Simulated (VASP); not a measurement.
# CaO (Lime): what each functional gives, and what it costs

How does the gap of CaO (Lime) depend on the functional? The levels: LDA, PBE, r2SCAN, TB-mBJ, SCAN, HSE06, PBE-EpsX, r2SCAN0, r2SCANh and r2SCAN-EpsX. Left out of this account: 1 further run (bands with local mBJ: VASP's path bands are not those of the converged potential at this level). LASPH is on for some levels and off for others; the table marks which. The start is a cell from a database of measured crystal structures.

Calculated with VASP 6.6.1; LDA; plane waves and PAW (Ca_sv, O), in the first sound run; inputs show where later runs differ.

## 1. The structure

The structure is cubic, space group Fm-3m (No. 225). The conventional cell has a = 4.813 Å, b = 4.813 Å, c = 4.813 Å, α = 90.00°, β = 90.00°, γ = 90.00°. Ca has 6 O at 2.41 Å nearest. Nearest to O lie 6 Ca at 2.41 Å. Farther neighbours and most contacts between anions are not listed.

## 2. Bands with LDA

Levels along the symmetry lines show where the bands peak and cross; KPOINTS_OPT computes them in the converged potential. LDA, the lowest rung, knows the local density alone.

File INCAR:

```
SYSTEM = CaO
PREC = Accurate
ENCUT = 520
EDIFF = 1E-06
NELM = 100
ISMEAR = 0
SIGMA = 0.02
LREAL = .FALSE.
ALGO = Normal
GGA = CA
NBANDS = 20
LORBIT = 11
LWAVE = .FALSE.
LCHARG = .FALSE.
KPAR = 4
```

File POSCAR:

```
CaO
1.0
    0.0000000000      2.4065000000      2.4065000000
    2.4065000000      0.0000000000      2.4065000000
    2.4065000000      2.4065000000      0.0000000000
Ca O
1 1
Direct
    0.0000000000      0.0000000000      0.0000000000
    0.5000000000      0.5000000000      0.5000000000
```

File KPOINTS:

```
Automatic mesh
0
Gamma
5 5 5
0 0 0
```

File KPOINTS_OPT:

```
Line mode
16
Line-mode
Reciprocal
  0.00000000   0.00000000   0.00000000 GAMMA
  0.50000000   0.00000000   0.50000000 X

  0.50000000   0.00000000   0.50000000 X
  0.50000000   0.25000000   0.75000000 W

  0.50000000   0.25000000   0.75000000 W
  0.37500000   0.37500000   0.75000000 K

  0.37500000   0.37500000   0.75000000 K
  0.00000000   0.00000000   0.00000000 GAMMA

  0.00000000   0.00000000   0.00000000 GAMMA
  0.50000000   0.50000000   0.50000000 L

  0.50000000   0.50000000   0.50000000 L
  0.62500000   0.25000000   0.62500000 U

  0.62500000   0.25000000   0.62500000 U
  0.50000000   0.25000000   0.75000000 W

  0.50000000   0.25000000   0.75000000 W
  0.50000000   0.50000000   0.50000000 L

  0.50000000   0.50000000   0.50000000 L
  0.37500000   0.37500000   0.75000000 K

  0.62500000   0.25000000   0.62500000 U
  0.50000000   0.00000000   0.50000000 X
```

The projector-augmented-wave data sets are Ca_sv and O (PBE family, release 64).

The run is started by

```bash
$ mpirun -np 4 vasp_std
```

Numbers of over 12 decimals in the logs are rounded to 6 here.

The program printed:

```text
[banner, memory and clock lines left out]
running    4 mpi-ranks, on    1 nodes
 distrk:  each k-point on    1 cores,    4 groups
 distr:  one band on    1 cores,    1 groups

 POSCAR found type information on POSCAR CaO
 POSCAR found :  2 types and       2 ions
|                                                                             |
|               ----> ADVICE to this user running VASP <----                  |
|                                                                             |
|     You enforced a specific xc type in the INCAR file but a different       |
|     [... a line on the potential file left out ...]
|     I HOPE YOU KNOW WHAT YOU ARE DOING!                                     |
|                                                                             |

 LDA part: xc-table for (Slater(with rela. corr.)+CA(PZ))
 , standard interpolation
 POSCAR, INCAR and KPOINTS ok, starting setup
 FFT: planning ... GRIDC
 FFT: planning ... GRID_SOFT
 FFT: planning ... GRID
 WAVECAR not read
 entering main loop
       N       E                     dE             d eps       ncg     rms          rms(c)
DAV:   1     0.123060739564E+03    0.12306E+03   -0.77538E+03   408   0.814E+02
DAV:   2    -0.106491567837E+02   -0.13371E+03   -0.12305E+03   448   0.243E+02
DAV:   3    -0.157361895243E+02   -0.50870E+01   -0.50333E+01   536   0.463E+01
DAV:   4    -0.158365060118E+02   -0.10032E+00   -0.10025E+00   480   0.551E+00
DAV:   5    -0.158378762895E+02   -0.13703E-02   -0.13703E-02   516   0.572E-01    0.809E+00
DAV:   6    -0.144173130293E+02    0.14206E+01   -0.24500E+00   432   0.157E+01    0.366E+00
DAV:   7    -0.143075666604E+02    0.10975E+00   -0.29742E-01   472   0.466E+00    0.181E+00
DAV:   8    -0.142759963682E+02    0.31570E-01   -0.10798E-01   532   0.247E+00    0.485E-01
DAV:   9    -0.142741631229E+02    0.18332E-02   -0.58410E-03   452   0.507E-01    0.114E-01
DAV:  10    -0.142743610367E+02   -0.19791E-03   -0.54565E-04   496   0.241E-01    0.104E-01
DAV:  11    -0.142742683339E+02    0.92703E-04   -0.92305E-05   488   0.971E-02    0.231E-02
DAV:  12    -0.142742633056E+02    0.50284E-05   -0.20436E-05   536   0.425E-02    0.554E-03
DAV:  13    -0.142742631159E+02    0.18964E-06   -0.14837E-06   424   0.932E-03
   1 F= -.14274263E+02 E0= -.14274263E+02  d E =-.178581E-35
 Start KPOINTS_OPT (optional k-point list driver)
k-point batch [1-10\160]
       N       E                     dE             ncg
DAV:   1    -0.448813459219E+03   -0.19254E+04      408
DAV:   2    -0.180696282017E+04   -0.13581E+04      420
DAV:   3    -0.185261809527E+04   -0.45655E+02      508
DAV:   4    -0.185359632987E+04   -0.97823E+00      540
DAV:   5    -0.185361052743E+04   -0.14198E-01      480
DAV:   6    -0.185361096559E+04   -0.43816E-03      500
DAV:   7    -0.185361098131E+04   -0.15717E-04      408
DAV:   8    -0.185361098186E+04   -0.54755E-06      340
[...]
k-point batch [151-160\160]
       N       E                     dE             ncg
DAV:   1    -0.523403053344E+03   -0.77728E+04      400
DAV:   2    -0.184112103005E+04   -0.13177E+04      444
DAV:   3    -0.188479915787E+04   -0.43678E+02      528
DAV:   4    -0.188558312199E+04   -0.78396E+00      464
DAV:   5    -0.188559434487E+04   -0.11223E-01      524
DAV:   6    -0.188559455703E+04   -0.21216E-03      452
DAV:   7    -0.188559456154E+04   -0.45066E-05      536
DAV:   8    -0.188559456162E+04   -0.79774E-07      312
```

Run time: 13 s. Hardware: 4 MPI ranks of Intel Xeon Platinum 8488C (Sapphire Rapids), shared host; peak memory 0.56 GiB; 42 s of CPU time.

The logs omit lines about the potential files and the build; timing stands in the text.

Parts of OUTCAR (step 2):

```text
ion  position               nearest neighbor table
   1  0.000  0.000  0.000-   2 2.41   2 2.41   2 2.41   2 2.41   2 2.41   2 2.41
   2  0.500  0.500  0.500-   1 2.41   1 2.41   1 2.41   1 2.41   1 2.41   1 2.41

  LATTYP: Found a face centered cubic cell.
 ALAT       =     4.8130000000

 Subroutine GETGRP returns: Found 48 space group operations
 (whereof 48 operations were pure point group operations)

The static configuration has the point symmetry O_h .

 Found     10 irreducible k-points:

   k-points           NKPTS =     10   k-points in BZ     NKDIM =     10   number of bands    NBANDS=     20

   dimension x,y,z NGX =    28 NGY =   28 NGZ =   28
   dimension x,y,z NGXF=    56 NGYF=   56 NGZF=   56

   ENCUT  =  520.0 eV  38.22 Ry    6.18 a.u.   6.33  6.33  6.33*2*pi/ulx,y,z

   NELECT =      16.0000    total number of electrons

 k-points in reciprocal lattice and weights: Automatic mesh
   0.00000000  0.00000000  0.00000000       0.008
   0.20000000  0.00000000  0.00000000       0.064
   0.40000000  0.00000000  0.00000000       0.064
   0.20000000  0.20000000  0.00000000       0.048
   0.40000000  0.20000000  0.00000000       0.192
  -0.40000000  0.20000000  0.00000000       0.192
  -0.20000000  0.20000000  0.00000000       0.096
   0.40000000  0.40000000  0.00000000       0.048
  -0.40000000  0.40000000  0.00000000       0.096
  -0.40000000  0.40000000  0.20000000       0.192

 average (electrostatic) potential at core
       1 -43.7948       2 -70.2219

 E-fermi :   2.0948

 k-point     1 :       0.0000    0.0000    0.0000
  band No.  band energies     occupation
    ...
      4     -16.2102      2.00000
      5     -13.2705      2.00000
      6       1.9227      2.00000
      7       1.9227      2.00000
      8       1.9227      2.00000
      9       6.4599      0.00000
     10       8.0122      0.00000
     11       8.0122      0.00000
     12       8.0122      0.00000
     13       9.5617      0.00000
    ...

 k-point     2 :       0.2000    0.0000    0.0000
  band No.  band energies     occupation
    ...
      4     -16.2299      2.00000
      5     -12.7694      2.00000
      6       0.7614      2.00000
      7       1.4398      2.00000
      8       1.4398      2.00000
      9       7.8564      0.00000
     10       8.1051      0.00000
     11       8.6683      0.00000
     12       8.6683      0.00000
     13      10.4363      0.00000
    ...

 k-point     3 :       0.4000    0.0000    0.0000
  band No.  band energies     occupation
    ...
      4     -16.2613      2.00000
      5     -12.1321      2.00000
      6      -0.5786      2.00000
      7       0.7967      2.00000
      8       0.7967      2.00000
      9       8.6071      0.00000
     10       9.9401      0.00000
     11       9.9401      0.00000
     12       9.9555      0.00000
     13      11.9713      0.00000
    ...

  Total       -1.1651317     -1.1651317     -1.1651317     -0.0000000     -0.0000000      0.0000000
  in kB      -66.9727329    -66.9727329    -66.9727329     -0.0000000     -0.0000000      0.0000000
  external PRESSURE =     -66.9727329 kB  Pullay stress =       0.0000000 kB

  energy-cutoff  :      520.00
  volume of cell :       27.87
      direct lattice vectors                 reciprocal lattice vectors
     0.000000000  2.406500000  2.406500000    -0.207770621  0.207770621  0.207770621
     2.406500000  0.000000000  2.406500000     0.207770621 -0.207770621  0.207770621
     2.406500000  2.406500000  0.000000000     0.207770621  0.207770621 -0.207770621

 POSITION                                       TOTAL-FORCE (eV/Angst)
 -----------------------------------------------------------------------------------
      0.00000      0.00000      0.00000         0.000000      0.000000      0.000000
      2.40650      2.40650      2.40650        -0.000000     -0.000000     -0.000000
 -----------------------------------------------------------------------------------
    total drift:                                0.000000      0.000000      0.000000

  FREE ENERGIE OF THE ION-ELECTRON SYSTEM (eV)
  ---------------------------------------------------
  free  energy   TOTEN  =       -14.2742631159 eV

  energy  without entropy=      -14.2742631159  energy(sigma->0) =      -14.27426312

 total charge
# of ion       s       p       d       tot
------------------------------------------
    1        2.040   5.872   0.307   8.219
    2        1.537   3.420   0.000   4.957
--------------------------------------------------
tot          3.577   9.292   0.307  13.176

[... 3 further parts left out ...]
```

The PAW data sets were made with PBE, though LDA sets exist; this is a small mismatch. At this level the cell is under a tension of 6.7 GPa, so at these settings it is away from equilibrium.

This step gave:

| Quantity | Value |
| --- | --- |
| SCF cycles | 13 |
| electrons | 16 |
| bands | 20 |
| irreducible k-points | 10 |
| symmetry operations | 48 |
| free energy (TOTEN) | -14.27 eV |
| Fermi energy | 2.095 eV |
| pressure | -6.697 GPa |
| metallic | no |
| least gap on mesh and path | 3.456 eV |
| least direct gap on mesh and path | 3.834 eV |
| valence top at k | 0, 0, 0 |
| conduction bottom at k | 0.5, 0, 0.5 |
| least direct gap at k | 0.5, 0, 0.5 |

Electronic bands along the path, in eV, zero at the valence-band top; v1 is the highest filled band, c1 the lowest empty one:

| point | v3 | v2 | v1 | c1 | c2 | c3 | c4 |
| --- | --- | --- | --- | --- | --- | --- | --- |
| Γ | 0.00 | 0.00 | 0.00 | 4.54 | 6.09 | 6.09 | 6.09 |
| 0.47 of the way | -1.66 | -0.29 | -0.29 | 4.67 | 6.29 | 7.79 | 7.79 |
| X | -1.32 | -0.38 | -0.38 | 3.46 | 7.98 | 8.84 | 9.49 |
| 0.53 of the way | -1.26 | -0.91 | -0.71 | 4.41 | 8.07 | 8.23 | 9.42 |
| W | -1.31 | -1.08 | -1.08 | 6.17 | 6.17 | 8.33 | 9.50 |
| 0.53 of the way | -1.35 | -1.20 | -0.88 | 5.27 | 7.28 | 8.41 | 9.29 |
| K | -1.37 | -1.23 | -0.80 | 4.98 | 7.88 | 8.51 | 8.99 |
| 0.53 of the way | -1.75 | -0.89 | -0.51 | 5.92 | 6.73 | 6.97 | 7.82 |
| Γ | 0.00 | 0.00 | 0.00 | 4.54 | 6.09 | 6.09 | 6.09 |
| 0.47 of the way | -1.44 | -0.61 | -0.61 | 6.06 | 6.50 | 6.96 | 6.96 |
| L | -2.70 | -1.22 | -1.22 | 6.93 | 8.27 | 8.27 | 8.28 |
| 0.47 of the way | -2.28 | -1.18 | -1.10 | 6.51 | 7.20 | 8.44 | 8.99 |
| U | -1.37 | -1.23 | -0.80 | 4.98 | 7.88 | 8.51 | 8.99 |
| 0.47 of the way | -1.35 | -1.20 | -0.88 | 5.27 | 7.28 | 8.41 | 9.29 |
| W | -1.31 | -1.08 | -1.08 | 6.17 | 6.17 | 8.33 | 9.50 |
| 0.53 of the way | -2.16 | -1.16 | -1.09 | 6.66 | 6.76 | 8.62 | 8.91 |
| L | -2.70 | -1.22 | -1.22 | 6.93 | 8.27 | 8.27 | 8.28 |
| 0.47 of the way | -2.28 | -1.18 | -1.10 | 6.51 | 7.20 | 8.44 | 8.99 |
| K | -1.37 | -1.23 | -0.80 | 4.98 | 7.88 | 8.51 | 8.99 |
| jump to U | -1.37 | -1.23 | -0.80 | 4.98 | 7.88 | 8.51 | 8.99 |
| 0.53 of the way | -1.30 | -0.67 | -0.49 | 3.85 | 8.15 | 8.91 | 9.06 |
| X | -1.32 | -0.38 | -0.38 | 3.46 | 7.98 | 8.84 | 9.49 |

Of the projections kept (Ca, O), the largest for each band there; the rest of the weight can lie on other orbitals:

| point | v3 | v2 | v1 | c1 | c2 | c3 | c4 |
| --- | --- | --- | --- | --- | --- | --- | --- |
| Γ | O 0.98 | O 0.98 | O 0.98 | Ca 0.56 | Ca 1.00 | Ca 1.00 | Ca 1.00 |
| X | O 0.85 | O 0.94 | O 0.94 | Ca 1.00 | Ca 0.88 | Ca 1.00 | Ca 1.00 |
| W | O 0.88 | O 0.86 | O 0.86 | Ca 0.81 | Ca 0.81 | Ca 0.92 | Ca 1.00 |
| K | O 0.86 | O 0.85 | O 0.89 | Ca 0.85 | Ca 0.79 | Ca 0.89 | Ca 1.00 |
| Γ | O 0.98 | O 0.98 | O 0.98 | Ca 0.56 | Ca 1.00 | Ca 1.00 | Ca 1.00 |
| L | O 0.80 | O 0.84 | O 0.84 | Ca 0.65 | Ca 0.93 | Ca 0.93 | Ca 0.75 |

The electronic bands as a text plot (rows in eV, shown from -2.7 to 7.6 only):

```
    7.4 |   +  +    +    +   ++   +    +   + ++ +      + ++++
    7.0 |     +        +  ++++ +      +  ++++         +++++
    6.6 | ++ +       ++    ++ +++   ++ ++   +    +  ++
    6.1 |+  +             +  + ++++++++      +    ++       +
    5.7 | ++         ++  +    ++                 +          +
    5.3 | ++           +        +   +         + +            +
    4.8 |   +       +   +          +           +
    4.4 |+   +                   ++                           +
    4.0 |     ++   +                                           +
    3.5 |       +++                                             +
    3.1 |
    2.7 |
    2.3 |
    1.8 |
    1.4 |
    1.0 |
    0.5 |
    0.1 |**                     ****
   -0.3 |  ********           ***  ***                         **
   -0.8 | **       **  *** ******   * **      ***           ****
   -1.2 |        ************* *     *  *************************
   -1.6 |   *****        **   *       *       *    **       **
   -2.1 |                  ***         *     *       *     *
   -2.5 |                               *****         *****
         Γ       X    W  K        Γ      L     U  W     L   K|U X
```

The gap is 3.46 eV, indirect, from Γ to X.

[end of part 1 of 7]

[Lines on the potential files, build, host, timing and source positions are cut from VASP's logs without a mark.]

[Logs are printed without paths, hosts, clocks, repeated set-up lines and the standing remarks that a program may print on its own settings, such as how far it seeks lower states.]

[Hosts, paths, dates, database ids (printed as entryN), source tags and the programs' standing remarks are cut or masked in the printed files.]

[A measured line is paired with the nearest computed mode of its activity, which favours agreement.]

[In band tables of VASP the shares of atoms and orbitals are scaled to a sum of 1 inside the atoms' spheres.]
